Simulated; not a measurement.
**Structure optimisation: nickel, bcc**

These are results of DFT, RPBE, plane waves (420 eV) with PAW, scalar-relativistic, not measurements. The PAW files were generated under PBE, with cores re-solved for the functional.

k-point mesh 11×11×11, Fermi-Dirac smearing 0.05 eV, starting moments 0.80, -0.80 μB. Cell and atoms relax.

Starting structure:

```yaml
crystal:
  lattice:
    - [2.7969054095, 0.0, 0.0]
    - [0.0, 2.7969054095, 0.0]
    - [0.0, 0.0, 2.7969054095]
  atoms:
    - { symbol: Ni, position: [0.0, 0.0, 0.0], spin: 0.8 }
    - { symbol: Ni, position: [0.5, 0.5, 0.5], spin: -0.8 }
hamiltonian:
  xc: rpbe
  pseudopotentials:
    kind: paw
    paw:
      Ni: "pseudopotentials/Ni.paw"
basis:
  ecutwfc: 420
  fft_grid_basis: typed
kpoints:
  mp_grid: { grid: [11, 11, 11], shift: [0, 0, 0] }
magnetization:
  spin_polarized: true
scf:
  occupations: { method: fermi_dirac, width: 0.05 }
relax:
  max_steps: 60
  f_tol: 0.01
  cell: {}
```

Q: The pressure at the start is 4.6 GPa. By how much does the volume change?

A: From 10.94 to 11.21 Å³ per atom, 2.4 %. The final cell has a = 2.820 Å.

Q: How much energy does the relaxation gain?

A: 3.7 meV per atom.

Q: Which magnetic state does it end in?

A: non-magnetic.

Timing: the RPBE relaxation behind this (2 atoms in its input) needed 8.8 s of wall time on 2 threads of Intel Xeon 6975P-C (Granite Rapids). The host was shared with other jobs. The program was a development build.
